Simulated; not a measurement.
Method: DFT PBE, scalar-relativistic, plane waves, PAW. All cells share a 420 eV cutoff and Γ-centred k meshes spaced about 0.3 Å⁻¹ or finer (0.25 for metals, 2π included). No spin polarisation in the final relaxations.

These are static total energies at zero pressure. All come from trial cells, and lower structures may exist.

**Question.** These unrelaxed guesses for AlCu₃N₄ are each relaxed within their symmetry. Order them by the energy at which they end, lowest first.
A.

```xyz
8
Lattice="4.2571 0.0000 0.0000 0.0000 4.2571 0.0000 0.0000 0.0000 5.8708" Properties=species:S:1:pos:R:3 pbc="T T T"
Al    2.1285    2.1285    2.8134
Cu    2.1285    0.0000    5.3796
Cu    0.0000    2.1285    5.3796
Cu    0.0000    0.0000    2.3377
N     2.1285    2.1285    0.1088
N     2.1285    0.0000    2.3819
N     0.0000    2.1285    2.3819
N     0.0000    0.0000    0.2247
```

B.

```xyz
8
Lattice="3.2866 0.0000 0.0000 0.0000 3.2866 0.0000 0.0000 0.0000 9.3138" Properties=species:S:1:pos:R:3 pbc="T T T"
Al    0.0000    0.0000    0.0000
Cu    1.6433    1.6433    6.9890
Cu    0.0000    0.0000    4.6569
Cu    1.6433    1.6433    2.3248
N     0.0000    0.0000    2.3012
N     1.6433    1.6433    0.0000
N     0.0000    0.0000    7.0126
N     1.6433    1.6433    4.6569
```

**Answer.** A (ends in Pm-3m, 0 meV/atom), B (ends in P4/mmm, 40 meV/atom). Even the lowest end lies +0.47 eV/atom against the elements.

With atoms moved at random, Pm-3m came back. Without a clear test, and held by symmetry: P4/mmm. Some types were kept out of the candidates beforehand, so the set may lack a known form.

Time and hardware: 4 of the runs behind this (PBE cell relaxation; inputs of 8 atoms) took 4.3 to 5.5 min of wall time each, on one thread of AMD EPYC (Zen 3). Launch command: `dft run input.yaml --threads 1 --pin off --max-ram 2560MiB --backend cpu --events-out ev --progress --plain --runs-dir out`. The hosts were shared, and the program was a development build.
